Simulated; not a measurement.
LaTlCl4 (C2/m) at 4 levels of theory

One geometry, relaxed with PBE; plane waves with PAW potentials, scalar-relativistic unless the row names spin-orbit coupling. No spin polarisation but for the spin–orbit row. Gaps are the least over mesh and band path; pressure is positive in compression, and isn't given for hybrids.

```
La Tl Cl
1.0
     5.07112    0.00337   -0.04662
    -2.53113    4.39181    0.01441
    -2.46317   -1.45599    8.60197
La Tl Cl
1 1 4
Direct
  0.50000 0.50000 0.00000
  0.50000 0.00000 0.50000
  0.28362 0.39218 0.67632
  0.71638 0.60782 0.32368
  0.77949 0.13974 0.91919
  0.22051 0.86026 0.08081
```

| level | cutoff (eV) | k mesh | gap (eV) | pressure (GPa) |
| --- | --- | --- | --- | --- |
| PBE | 420 | 6×6×4 | 3.45 | 0.0 |

What comes out on the same cell with r2SCAN, HSE06, PBE with spin-orbit coupling?

```csv
level,cutoff (eV),k mesh,gap (eV),pressure (GPa)
r2SCAN,500,6×6×4,3.98,-0.6
HSE06,420,4×4×2,5.34,-
PBE with spin-orbit coupling,420,6×6×4,3.38,-0.1
```

Spin-orbit coupling matters for the bands of heavy elements and enters only rows that name it.

It was reached by relaxing an invented guess, and it needn't be the stable form of this composition.

Wall time of the runs with 6 atoms in the input, where recorded: PBE cell relaxation (2 runs), 67 s to 3.1 min each; PBE single point, 2.3 min; r2SCAN single point, 3.5 min; PBE single point with spin-orbit coupling, 5.7 min; HSE06 single point, 28 min. They ran on one thread of Intel Xeon at 2.7 GHz. This isn't a like-for-like benchmark. The hosts were shared, and the program was a development build.
